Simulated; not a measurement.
The cell is an ordered 8-atom cell of AlInAs2 on the zincblende lattice (I-42d); cell and atoms were relaxed with r2SCAN. Space group I-42d (No. 122), tetragonal; a = 5.891 Å, c = 11.731 Å in the conventional setting, 25.44 Å³ an atom. Al is surrounded by 4 As at 2.46 Å; As is surrounded by 2 Al at 2.46 Å and 2 In at 2.64 Å; In is surrounded by 4 As at 2.64 Å.

```
Al As In
1.0
    -2.94543    2.94543    5.86528
     2.94543   -2.94543    5.86528
     2.94543    2.94543   -5.86528
Al As In
2 4 2
Direct
  0.00000 0.00000 0.00000
  0.75000 0.25000 0.50000
  0.37500 0.34878 0.47378
  0.09878 0.62500 0.97378
  0.87500 0.90122 0.52622
  0.65122 0.12500 0.02622
  0.50000 0.50000 0.00000
  0.25000 0.75000 0.50000
```

The questions ask for values computed with a plane-wave code on this geometry. The cell comes from a prototype generator: it can be a known phase or a hypothetical one. No magnetic order is allowed.

Given (6×6×6 mesh): The r2SCAN gap is direct at Γ: 1.30 eV.

Problem. What does PBE give for the gap (6×6×6 mesh)?

Solution. With PBE the gap is 0.78 eV and direct, at Γ. The gap differs by -0.52 eV from r2SCAN's.

Problem. How does the gap change from r2SCAN to PBE+SOC (6×6×6)?

Solution. With PBE+SOC the gap is 0.69 eV and direct, at Γ. Spin-orbit coupling itself accounts for -0.09 eV. The gap differs by -0.61 eV from r2SCAN's.

Problem. Estimate the gap with HSE06 on 4×4×4.

Solution. HSE06 gives a direct gap of 1.57 eV at Γ. The gap differs by +0.27 eV from r2SCAN's.

Only the levels marked +SOC include spin-orbit coupling.

Run times: 6 timed runs behind this (inputs of 8 atoms) needed 27 s to 2.1 min of wall time each (median 39 s), on 2 threads of AMD EPYC 7R13 (Zen 3), plus one NVIDIA H100 GPU for 2 of the runs. For example: r2SCAN single point, 27 s on 2 threads; PBE band structure, 29 s on 2 threads; r2SCAN relaxation, 1.7 min on 2 threads; HSE06 single point, 2.1 min on one NVIDIA H100 GPU, with 2 threads. This isn't a like-for-like benchmark. The hosts were shared, so the times are rough. The program was a development build.
